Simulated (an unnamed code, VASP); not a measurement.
## Cross-check of Y (linear Y chain) between VASP and the unnamed code

One calculation is typed for both programs; each brings its own data sets. How far apart do they land? The structure shown is the end of the unnamed-code relaxation below.

Program: the unnamed code. Level of theory: plane waves, with VASP 6.6.1 beside it; PBE. Results are calculated unless marked as measured.

## Step 1: Set-up

The cell holds 2 atoms: 2 Y. Its edges and angles: a = 7.500 Å, b = 7.500 Å, c = 5.921 Å, α = 90.0°, β = 90.0°, γ = 90.0°. Vacuum lies along a and b. The structure's axis is c.

## Step 2: unnamed code: relaxation, PBE

The unnamed code runs on its default PAW (the set named soft_2) files.

This run makes the geometry at which the two programs are then compared.

input.yaml

```yaml
crystal:
  lattice:
    - [7.5, 0.0, 0.0]
    - [0.0, 7.5, 0.0]
    - [0.0, 0.0, 7.22]
  atoms:
    - { symbol: "Y", position: [0.5, 0.5, 0.0] }
    - { symbol: "Y", position: [0.5, 0.5, 0.5] }
kpoints:
  mp_grid: { grid: [1, 1, 12] }
scf:
  occupations: { method: fermi_dirac, width: 0.05 }
hamiltonian:
  xc: pbe
relax:
  cell: { fix: [a, b, alpha, beta, gamma] }
  max_steps: 60
```

On the command line:

```bash
$ dft run input.yaml --threads 4 --pin off --max-ram 8192MiB --backend cpu --events-out ev --progress --plain --runs-dir out
```

Numbers of over 12 decimals in the logs are rounded to 6 here.

What it wrote:

```text
Engine: dft, aarch64-unknown-linux-gnu
Pseudopotentials: kind: paw
Pseudopotential: Y, paw, valence charge 11, recommended cutoff 420 eV (normal), Y.paw
Functional definition: PBE
  parameter kappa = 0.804
  parameter beta = 0.066725
  exchange = pbe_x(kappa = kappa, mu = beta*pi^2/3)
  correlation = pbe_c(beta = beta)
Crystal: 2 atoms, lattice volume = 406.125 Å³
Basis set: ecut = 420 eV, 7977 PW (Γ), exchange–correlation on 108×108×100 points (8 copies of the dense FFT grid, shifted against one another)
Bands: 15, of which v1, the nominal top of the filled ones, is band 11 counted from 1 (10 counted from 0)
Symmetry: 32 space group operations
Space group: P4/mmm (ITA 123), of the structure as read, at distance tolerance 7.4e-5 Å
k-points: 7 of 12
Non-local potential: Y, projectors of the file, l = 0: 3, l = 1: 2, l = 2: 2, l = 3: 1
PAW form: soft (Blöchl's): semilocal exchange-correlation on the pseudo side does not see the compensation charge
PAW one-centre angular grid: Y, 590 points (default); XC on 64 Gauss nodes
Initial density: superposition of atomic densities (neutral atoms: chi_scale 0, normalization atom), corrected by the library's trained network
Initial wavefunctions: pseudopotential atomic-orbital guess
Functional: x = pbe(κ = 0.804, μ = 0.219515), c = pbe(β = 0.066725)
SCF iter   1: F=—  HF=-7691.176624 eV  |F-HF|=—  |Δ(HF+E_count)|=         —  Δρ=3.42e-3  dr2=9.41e-2  ethr=1.77e-3  ⟨swp⟩=5.9  Hψ=495  notcnv=0
preconditioner: auto → LDOS  [metal: Δε(μ)=0.056 eV  Ē_g=1.222 eV  σ=0.050 eV  W_gap=0.27  n_scr=30 (ndim 8)  ℏωp=4.5 eV  f_vac=0.480  D(μ)=11.54/eV (n_scr^D=80)  β→1.0]
SCF iter   2: F=—  HF=-7691.163785 eV  |F-HF|=—  |Δ(HF+E_count)|=   1.28e-2  Δρ=8.84e-4  dr2=8.26e-3  ethr=4.28e-4  ⟨swp⟩=2.4  Hψ=197  notcnv=0
SCF iter   3: F=—  HF=-7691.165591 eV  |F-HF|=—  |Δ(HF+E_count)|=   1.81e-3  Δρ=2.85e-4  dr2=1.35e-3  ethr=3.75e-5  ⟨swp⟩=2.0  Hψ=150  notcnv=0
SCF iter   4: F=—  HF=-7691.165411 eV  |F-HF|=—  |Δ(HF+E_count)|=   1.79e-4  Δρ=7.84e-5  dr2=1.26e-4  ethr=6.12e-6  ⟨swp⟩=2.9  Hψ=189  notcnv=0
SCF iter   5: F=—  HF=-7691.165414 eV  |F-HF|=—  |Δ(HF+E_count)|=   2.81e-6  Δρ=4.00e-5  dr2=1.84e-5  ethr=5.72e-7  ⟨swp⟩=2.6  Hψ=166  notcnv=0
SCF iter   6: F=—  HF=-7691.165172 eV  |F-HF|=—  |Δ(HF+E_count)|=   2.43e-4  Δρ=1.38e-5  dr2=7.73e-7  ethr=8.38e-8  ⟨swp⟩=2.4  Hψ=173  notcnv=0
SCF iter   7: F=-7691.165173 eV  HF=-7691.165173 eV  |F-HF|=5.20e-8  |Δ(HF+E_count)|=   1.55e-6  Δρ=3.40e-6  dr2=6.21e-8  ethr=4.55e-10  ⟨swp⟩=5.7  Hψ=403  notcnv=0
SCF 1 converged in 7 iterations: F = -7691.165173 eV  dr2 = 6.21e-8
  greatest PAW one-centre occupation: 0.994 electrons in one spin orbital (limit 2), on the Y atom at site 1 (counted from 0), in its partial waves of l = 0
relax step   1: F+E_penalty+E_count = -7691.16517325 eV  Δ(F+E_penalty+E_count) = +0.000e0 eV  max|allowed force component| = 7.889e-31 eV/Å  Δτ_max = 0.0000 Å  P = -0.985 GPa  Ω = 406.125 Å³  fix = [a, b, alpha, beta, gamma]  reactions: a -0.462, b -0.462 GPa  (7 SCF iters, dr2 threshold 1.00e-7 eV, accepted)
[...]
relax step   6: F+E_penalty+E_count = -7691.73131723 eV  Δ(F+E_penalty+E_count) = -9.396e-5 eV  max|allowed force component| = 4.733e-30 eV/Å  Δτ_max = 0.0000 Å  P = -0.178 GPa  Ω = 326.815 Å³  energy of the carried Pulay correction = +2.335e-4 eV  fix = [a, b, alpha, beta, gamma]  reactions: a -0.545, b -0.545 GPa  (6 SCF iters, dr2 threshold 2.00e-7 eV, accepted)
[...]
relax step   7: F+E_penalty+E_count = -7691.74137729 eV  Δ(F+E_penalty+E_count) = -1.006e-2 eV  max|allowed force component| = 1.972e-31 eV/Å  Δτ_max = 0.0000 Å  P = -0.389 GPa  Ω = 335.174 Å³  energy of the carried Pulay correction = +2.063e-4 eV  fix = [a, b, alpha, beta, gamma]  reactions: a -0.519, b -0.519 GPa  (6 SCF iters, dr2 threshold 2.00e-7 eV, accepted)
[...]
relax step   8: F+E_penalty+E_count = -7691.74216577 eV  Δ(F+E_penalty+E_count) = -7.885e-4 eV  max|allowed force component| = 3.155e-30 eV/Å  Δτ_max = 0.0000 Å  P = -0.343 GPa  Ω = 333.035 Å³  energy of the carried Pulay correction = +2.132e-4 eV  fix = [a, b, alpha, beta, gamma]  reactions: a -0.524, b -0.524 GPa  (5 SCF iters, dr2 threshold 4.27e-8 eV, accepted)
[...]
relax step   9: F+E_penalty+E_count = -7691.74200354 eV  Δ(F+E_penalty+E_count) = +1.622e-4 eV  max|allowed force component| = 1.972e-31 eV/Å  Δτ_max = 0.0000 Å  P = -0.343 GPa  Ω = 333.035 Å³  fix = [a, b, alpha, beta, gamma]  reactions: a -0.524, b -0.524 GPa  stress off target by 1.82e-2 GPa on what of the cell is left free  SCF on the basis re-selected at this cell (its energy is not comparable with the rows above)  (5 SCF iters)
basis re-selected at this cell: Δ(F+E_penalty+E_count) = +1.622e-4 eV, ΔP = -0.000 GPa vs the last step (what re-selecting the basis moved, of the pressure what is left beyond the Pulay correction that the steps carried, after the strain that the cell walked since its last selection, with what the two solves' SCF thresholds leave and, on support functions, any second-order correction that the steps lacked; it is no measure of the basis error at this ecutwfc). The dense FFT grid was sized anew with the basis: this SCF ran on 54×54×40 points, the steps before it on 54×54×50, so part of this shift can come from that change (see relax.cell in the input reference). [rest of the remark cut]
SCF converged after 5 iterations
Free energy (F): -7691.742004 eV
Harris-Foulkes:  -7691.742004 eV  (|F-HF|=9.09e-12)
Internal energy: -7691.702317 eV  (E = F + TS)
E sigma→0 (E₀):  -7691.722160 eV
Entropy (-TS):   -0.039686 eV (-19.843 meV/atom)
Fermi energy:    -0.369292 eV
--- Per-component energies (eV) ---
  E_band       = -467.922948
  E_kinetic    = 609.318211
  E_local      = -2970.546112  (includes V_loc(G=0)·N_el)
  E_nonlocal   = 102.750067
  E_hartree    = 1144.622713
  E_xc         = -341.725602
  E_vxc        = -391.551974  (∫ρ·V_xc dr)
  E_paw        = -5651.250244  (= ΣΔE_a)
  E_vpaw       = -107.138502  (= ΣTr[D̂ρ^β])
  E_aug_tail   = 0.000006  (compensation charges beyond the density's cutoff)
  E_ewald      = -584.871356
  E_smearing   = -0.039686  (= −TS)
  E_closure    = 0.000000  (closes the sum)
  Σ components = -7691.742004   (vs F -7691.742004, Δ=0.00e0)
--- Forces (eV/Å), atoms counted from 1 ---
  atom   1  Y      0.00000000     0.00000000    -0.00000000
  atom   2  Y      0.00000000     0.00000000    -0.00000000
  max |Σ_I F_I| component: 1.18e-30 eV/Å
--- Stress (GPa, compression-positive) ---
       -0.524214      -0.000000       0.000000
       -0.000000      -0.524214       0.000000
        0.000000       0.000000       0.018240
  P = ⅓ Tr σ = -0.3434 GPa (-3.434 kbar)
--- Relaxed structure (8 steps of the walk, 8 accepted, 1 SCFs on fresh bases) ---
  F+E_penalty+E_count = -7691.74200354 eV   max|allowed force component| = 1.972e-31 eV/Å   (the final SCF, on the basis selected at the relaxed cell)
  cell:  # Å, volume = 333.0353 Å³
    - [7.5, 0, 0.0]
    - [0, 7.5, 0.0]
    - [0.0, 0.0, 5.920628]
  atoms:
    - { symbol: Y, position: [0.5, 0.5, 0.0] }
    - { symbol: Y, position: [0.5, 0.5, 0.5] }
```

It took 5.6 s on 4 threads of Arm Neoverse V2, shared host.

## Step 3: VASP: single point, PBE

The same cell, functional, mesh and smearing now go to VASP, with its own data sets.

Lines of VASP's logs that name or quote its potential files are left out.

INCAR

```
SYSTEM = Y
PREC = Accurate
ENCUT = 520
EDIFF = 1E-7
ISMEAR = -1
SIGMA = 0.05
LREAL = .False.
LASPH = .True.
NELM = 80
ALGO = Normal
ISIF = 2
LWAVE = .False.
LCHARG = .False.
GGA = PE
NBANDS = 18
```

POSCAR

```
Y
1.0
    7.5000000000      0.0000000000      0.0000000000
    0.0000000000      7.5000000000      0.0000000000
    0.0000000000      0.0000000000      5.9206283304
Y
2
Direct
    0.5000000000      0.5000000000      0.0000000000
    0.5000000000      0.5000000000      0.5000000000
```

KPOINTS

```
regular mesh
0
Gamma
  1 1 12
  0 0 0
```

The projector-augmented-wave data sets are Y_sv (PBE family, release 64).

On the command line:

```bash
$ mpirun -np 1 vasp_std > vasp.out
```

What it wrote:

```text
[banner, memory and clock lines left out]
POSCAR found type information on POSCAR Y
 POSCAR found :  1 types and       2 ions
 LDA part: xc-table for (Slater+PW92), standard interpolation
 POSCAR, INCAR and KPOINTS ok, starting setup
 FFT: planning ... GRIDC
 FFT: planning ... GRID_SOFT
 FFT: planning ... GRID
 WAVECAR not read
 entering main loop
N       E                     dE             d eps       ncg     rms          rms(c)
DAV:   1     0.806996753829E+02    0.80700E+02   -0.10144E+04   316   0.900E+02
DAV:   2     0.380969321733E+01   -0.76890E+02   -0.75484E+02   352   0.182E+02
DAV:   3    -0.725441798511E+01   -0.11064E+02   -0.10682E+02   482   0.403E+01
DAV:   4    -0.777934392606E+01   -0.52493E+00   -0.51835E+00   326   0.899E+00
DAV:   5    -0.780437124868E+01   -0.25027E-01   -0.24991E-01   424   0.171E+00    0.138E+01
DAV:   6    -0.739035419457E+01    0.41402E+00   -0.47965E-01   342   0.388E+00    0.757E+00
DAV:   7    -0.726223723280E+01    0.12812E+00   -0.58718E-01   340   0.459E+00    0.888E-01
DAV:   8    -0.726883461846E+01   -0.65974E-02   -0.22247E-02   376   0.724E-01    0.508E-01
DAV:   9    -0.727177094357E+01   -0.29363E-02   -0.39549E-03   336   0.383E-01    0.121E-01
DAV:  10    -0.727182879630E+01   -0.57853E-04   -0.25229E-04   384   0.689E-02    0.442E-02
DAV:  11    -0.727213292385E+01   -0.30413E-03   -0.40962E-04   352   0.525E-02    0.370E-02
DAV:  12    -0.727227606067E+01   -0.14314E-03   -0.16351E-04   344   0.448E-02    0.182E-02
DAV:  13    -0.727235579361E+01   -0.79733E-04   -0.11966E-04   360   0.258E-02    0.791E-03
DAV:  14    -0.727236459710E+01   -0.88035E-05   -0.81848E-06   320   0.103E-02    0.414E-03
DAV:  15    -0.727237313468E+01   -0.85376E-05   -0.11336E-05   280   0.724E-03    0.253E-03
DAV:  16    -0.727237590014E+01   -0.27655E-05   -0.59862E-06   272   0.627E-03    0.108E-03
DAV:  17    -0.727237604666E+01   -0.14652E-06   -0.66079E-07   280   0.189E-03    0.632E-04
DAV:  18    -0.727237603592E+01    0.10743E-07   -0.14787E-07   280   0.108E-03
   1 F= -.72723760E+01 E0= -.72522402E+01  d E =-.402716E-01
```

OUTCAR, selected parts (step 3):

```text
 ion  position               nearest neighbor table
   1  0.500  0.500  0.000-   2 2.96   2 2.96
   2  0.500  0.500  0.500-   1 2.96   1 2.96

   2 primitive cells build up your supercell.

   2 primitive cells build up your supercell.

----------------------------------------------------------------------------------------

  volume of cell :     166.5177

  direct lattice vectors                    reciprocal lattice vectors
     7.500000000  0.000000000  0.000000000     0.133333333  0.000000000  0.000000000
     0.000000000  7.500000000  0.000000000     0.000000000  0.133333333  0.000000000
     0.000000000  0.000000000  2.960314165     0.000000000  0.000000000  0.337801985

 Following reciprocal coordinates:
            Coordinates               Weight
  0.000000  0.000000  0.000000      1.000000
  0.000000  0.000000  0.083333      2.000000
  0.000000  0.000000  0.166667      2.000000
  0.000000  0.000000  0.250000      2.000000
  0.000000  0.000000  0.333333      2.000000
  0.000000  0.000000  0.416667      2.000000
  0.000000  0.000000  0.500000      1.000000
   k-points           NKPTS =      7   k-points in BZ     NKDIM =      7   number of bands    NBANDS=     18
   number of dos      NEDOS =    301   number of ions     NIONS =      2
   total plane-waves  NPLWV = 150528
   dimension x,y,z NGX =    56 NGY =   56 NGZ =   48
   dimension x,y,z NGXF=   112 NGYF=  112 NGZF=   96
   ions per type =               2
   NGX,Y,Z   is equivalent  to a cutoff of  12.41, 12.41, 13.48 a.u.
[...]
ICHARG =      2    charge: 1-file 2-atom 10-const
   ISPIN  =      1    spin polarized calculation?
   LNONCOLLINEAR =      F non collinear calculations
   LSORBIT =      F    spin-orbit coupling
   LASPH  =      T    aspherical Exc in radial PAW
   ENCUT  =  520.0 eV  38.22 Ry    6.18 a.u.  13.95 13.95 11.01*2*pi/ulx,y,z
   NELM   =     80;   NELMIN=  2; NELMDL= -5     # of ELM steps
   EDIFF  = 0.1E-06   stopping-criterion for ELM
   LREAL  =      F    real-space projection
   EDIFFG = 0.1E-05   stopping-criterion for IOM
   NSW    =      0    number of steps for IOM
   IBRION =     -1    ionic relax: 0-MD 1-quasi-New 2-CG
   NFREE  =      0    steps in history (QN), initial steepest desc. (CG)
   ISIF   =      2    stress and relaxation
   ISYM   =      2    0-nonsym 1-usesym 2-fastsym
   POTIM  = 0.5000    time-step for ionic-motion
   TEBEG  =    0.0;   TEEND  =   0.0 temperature during run
   PSTRESS=    0.0 pullay stress
   NELECT =      22.0000    total number of electrons
   NUPDOWN=      -1.0000    fix difference up-down
   EMIN   =  10.00;   EMAX   =-10.00  energy-range for DOS
   EFERMI =   0.00;   METHOD = LEGACY
   ISMEAR =    -1;   SIGMA  =   0.05  broadening in eV -4-tet -1-fermi 0-gaus
   EFERMI_NEDOS =   21; number of points for ismear=-14 and -15
   IALGO  =     38    algorithm
   IMIX   =      4    mixing-type and parameters
     AMIX     =   0.40;   BMIX     =  1.00
     AMIX_MAG =   1.60;   BMIX_MAG =  1.00
  volume/ion in A,a.u.               =     166.52      1123.72
  Fermi-wavevector in a.u.,A,eV,Ry     =   0.661788  1.250598  5.958855  0.437963
  Thomas-Fermi vector in A             =   1.734656
   LORBIT       =      0    0 simple, 1 ext, 2 COOP (PROOUT), +10 PAW based schemes
   GGA     = PE    functional components
   LHFCALC =     F    Hartree Fock is set to
   AEXX    =    0.0000 exact exchange contribution
   IVDW    =     0    specifies the selected vdW correction
   LEPSILON=     F    determine dielectric tensor
   LRPA    =     F    only Hartree local field effects (RPA)
 non-spin polarized calculation
[...]
NGX is ok and might be reduce to    54
   NGX = 27   NGY = 27   NGZ = 23

 number of electron      22.0000001 magnetization

 Free energy of the ion-electron system (eV)
  ---------------------------------------------------
  PAW double counting   =      2072.37145497    -2036.68196177
  entropy T*S    EENTRO =        -0.04027158
  ext. energy  EPLUGINS =         0.00000000
  ---------------------------------------------------
  free energy    TOTEN  =        -7.27237604 eV

  energy without entropy =       -7.23210446  energy(sigma->0) =       -7.25224025

 E-fermi :  -1.6173

 val. band max:       -1.6291313130   @ k =   0.0000   0.0000   0.3333
 cond. band min:      -1.4712100912   @ k =   0.0000   0.0000   0.3333
 fundamental gap:      0.1579212219
 Fermi energy:        -1.6172763219

 k-point     1 :       0.0000    0.0000    0.0000
  band No.  band energies     occupation
      1     -45.1472      2.00000
      2     -44.9663      2.00000
      3     -25.5417      2.00000
      4     -25.2918      2.00000
      5     -25.2918      2.00000
      6     -25.1078      2.00000
      7     -25.1078      2.00000
      8     -24.0884      2.00000
      9      -4.0245      2.00000
     10      -2.1543      1.99996
     11      -2.1543      1.99996
     12      -1.9039      1.99354
     13      -1.1599      0.00021
     14      -0.9150      0.00000
     15      -0.3220      0.00000
     16      -0.3220      0.00000
     17       0.1930      0.00000
     18       0.5789      0.00000

 k-point     2 :       0.0000    0.0000    0.0833
  band No.  band energies     occupation
      1     -45.1441      2.00000
      2     -44.9694      2.00000
      3     -25.5192      2.00000
      4     -25.2888      2.00000
      5     -25.2888      2.00000
      6     -25.1110      2.00000
      7     -25.1110      2.00000
      8     -24.1160      2.00000
      9      -3.9638      2.00000
     10      -2.1193      1.99991
     11      -2.1193      1.99991
     12      -1.8525      1.98204
     13      -1.1382      0.00014
     14      -0.8953      0.00000
     15      -0.3333      0.00000
     16      -0.3333      0.00000
     17      -0.0537      0.00000
     18       0.5509      0.00000

 k-point     3 :       0.0000    0.0000    0.1667
  band No.  band energies     occupation
      1     -45.1353      2.00000
      2     -44.9787      2.00000
      3     -25.4530      2.00000
      4     -25.2798      2.00000
      5     -25.2798      2.00000
      6     -25.1204      2.00000
      7     -25.1204      2.00000
      8     -24.1962      2.00000
      9      -3.7883      2.00000
     10      -2.0160      1.99931
     11      -2.0160      1.99931
     12      -1.6956      1.65447
     13      -1.0737      0.00004
     14      -0.8365      0.00000
     15      -0.5082      0.00000
     16      -0.3740      0.00000
     17      -0.3740      0.00000
     18       0.4067      0.00000

------------------------ aborting loop because EDIFF is reached ----------------------------------------

  FORCE on cell =-STRESS in cart. coord.  units (eV):
  Direction    XX          YY          ZZ          XY          YZ          ZX
  --------------------------------------------------------------------------------------
  augment    22.24775    22.24775    26.33044     0.00000     0.00000     0.00000
  -------------------------------------------------------------------------------------
  Total       -1.0877760     -1.0877760      0.0195379      0.0000000      0.0000000      0.0000000
  in kB       -5.2331082     -5.2331082      0.0939935      0.0000000      0.0000000      0.0000000
  external PRESSURE =      -3.4574076 kB  Pullay stress =       0.0000000 kB

 VOLUME and BASIS-vectors are now :
 -----------------------------------------------------------------------------
  energy-cutoff  :      520.00
  volume of cell :      333.04
      direct lattice vectors                 reciprocal lattice vectors
     7.500000000  0.000000000  0.000000000     0.133333333  0.000000000  0.000000000
     0.000000000  7.500000000  0.000000000     0.000000000  0.133333333  0.000000000
     0.000000000  0.000000000  5.920628330     0.000000000  0.000000000  0.168900992

 POSITION                                       TOTAL-FORCE (eV/Angst)
 -----------------------------------------------------------------------------------
      3.75000      3.75000      0.00000         0.000000      0.000000      0.000000
      3.75000      3.75000      2.96031         0.000000      0.000000      0.000000
 -----------------------------------------------------------------------------------
    total drift:                                0.000000      0.000000      0.000000

  FREE ENERGIE OF THE ION-ELECTRON SYSTEM (eV)
  ---------------------------------------------------
  free  energy   TOTEN  =        -7.2723760359 eV

  energy  without entropy=       -7.2321044580  energy(sigma->0) =       -7.25224025

[... 4 further parts left out ...]
```

## Step 4: Comparison

Known differences besides the potentials themselves: the cutoff is 420 eV in the unnamed code and 520 eV in VASP; the unnamed code's pressure holds a Pulay correction, VASP's none. Total energies have different zeros and are not compared.

Compared:

```tsv
quantity	unnamed code	VASP	difference
pressure (GPa)	-0.34	-0.35	0.00
```

## Step 5: Outcome

| Property | Result |
| --- | --- |
| difference in pressure (single point, PBE) | 0.0023 GPa |

What this shows: The difference in pressure is 0.0023 GPa (single point, PBE), within the 1 GPa picked in this series as the mark of a large difference. 1 further pair of this series is not shown here. How closely two codes agree says nothing of how well the functional describes the real material.

[Lines on the potential files, build, host, timing and source positions are cut from VASP's logs without a mark.]

[Logs are printed without paths, hosts, clocks, repeated set-up lines and the standing remarks that a program may print on its own settings, such as how far it seeks lower states.]

[Hosts, paths, dates, database ids (printed as entryN), source tags and the programs' standing remarks are cut or masked in the printed files.]

[VASP runs that did not converge can be left out without a line of their own.]
